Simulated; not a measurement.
## ThS (CsCl-type structure)

Level of theory: DFT, PBE, scalar-relativistic, no spin polarisation; plane waves to 420 eV with PAW datasets, 10×10×10 k-mesh, Gaussian smearing of 0.05 eV; PAW files: the program's generated set soft_2.

```xyz
2
Lattice="3.5352 0.0000 0.0000 0.0000 3.5352 0.0000 0.0000 0.0000 3.5352" Properties=species:S:1:pos:R:3 pbc="T T T"
Th    0.0000    0.0000    0.0000
S     1.7676    1.7676    1.7676
```

The start was a prototype's sites filled with these elements. The Crystallography Open Database lists the compound in space group Fm-3m (rock salt), so this is a trial structure.

Cell and atoms are those of this level's equilibrium.

The cell has space group Pm-3m (read at 0.01 Å). In it the stress is -0.01, -0.01, -0.01, 0.00, 0.00, 0.00 GPa and the largest force component 0.000 eV/Å. Each change below starts from this cell, without further relaxation. Stress is in GPa, positive in compression, in the order xx, yy, zz, yz, xz, xy; energies are counted from the cell above and are free energies with the smearing's entropy, which match forces and stress in a metal.

**Question.** What happens when atom 1 (Th) is moved by 0.02 Å along y?

**Answer.** The energy changes by 0.6 meV per cell, and the force on it along the shift is -0.065 eV/Å (−F/u = 3.26 eV/Å²). Stress: 0.00, 0.00, 0.00, 0.00, 0.00, 0.00.
| atom | Fx (eV/Å) | Fy | Fz |
| --- | --- | --- | --- |
| Th1 | 0.000 | -0.065 | 0.000 |
| S2 | 0.000 | 0.065 | 0.000 |

**Question.** One atom was moved along a Cartesian axis, and these forces appeared. Which atom, and about how far?
```
atom  Fx (eV/Å)     Fy      Fz
 Th1      0.000  0.000   0.393
  S2      0.000  0.000  -0.393
```

**Answer.** Atom 2 (S) is moved by 0.12 Å along z; the energy changes by 23.5 meV per cell. Moving the other atom the opposite way is the same thing.

**Question.** What stress follows from an engineering strain of 3 % in yy, atoms carried along?

**Answer.** -1.20, -6.33, -1.20, 0.00, 0.00, 0.00 GPa; the energy changes by 27.4 meV per cell.
The change of the stress over the strain gives a clamped-atom stiffness of about 211 GPa for this component, a secant value that lies under the elastic constant in tension and over it in compression, by several per cent for each per cent of strain.
In a harmonic crystal the energy would rise by V(½Cε² − σ₀ε), with σ₀ the stress of the unstrained cell, = 26.2 meV, close to the run's value; the rest has the sign of the anharmonic part, which a secant stiffness overstates.

**Question.** What stress follows from an engineering strain of 1 % in xz, atoms carried along?

**Answer.** -0.01, 0.01, -0.01, 0.00, -0.21, 0.00 GPa; the energy changes by 0.3 meV per cell.
The change of the stress over the strain gives a clamped-atom stiffness of about 21 GPa for this component.

**Question.** All atoms and the cell are disturbed at random:
```xyz
2
Lattice="3.4703 0.0167 -0.0121 0.0167 3.5165 0.0060 -0.0121 0.0060 3.5554" Properties=species:S:1:pos:R:3 pbc="T T T"
Th    0.0198   -0.0193    0.0018
S     1.7176    1.7889    1.7729
```
Give the energy change, the stress and the forces.

**Answer.** 19.6 meV per cell; stress 4.79, 1.81, -0.18, -0.16, 0.20, -0.32 GPa.
```tsv
atom	Fx (eV/Å)	Fy	Fz
Th1	-0.156	0.148	-0.024
S2	0.156	-0.148	0.024
```

**Question.** All atoms and the cell are disturbed at random:
```xyz
2
Lattice="3.5208 -0.0026 -0.0170 -0.0026 3.5084 -0.0156 -0.0170 -0.0156 3.5686" Properties=species:S:1:pos:R:3 pbc="T T T"
Th   -0.0843    0.0047    0.0232
S     1.8349    1.7404    1.7448
```
Give the energy change, the stress and the forces.

**Answer.** 54.5 meV per cell; stress 1.73, 2.47, -0.68, 0.27, -0.38, -0.07 GPa.
```tsv
atom	Fx (eV/Å)	Fy	Fz
Th1	0.561	-0.039	-0.134
S2	-0.561	0.039	0.134
```

No spin–orbit coupling, a notable omission for heavy elements.

Run times: 7 timed runs behind this (PBE single point; inputs of 2 atoms) took 9.7 to 44 s of wall time each (median 14 s), on 2 threads (processor not recorded). Launch command: `dft run input.yaml --threads 2 --pin off --max-ram 2662MiB --backend cpu --events-out ev --progress --plain --runs-dir out`. The program was a development build.
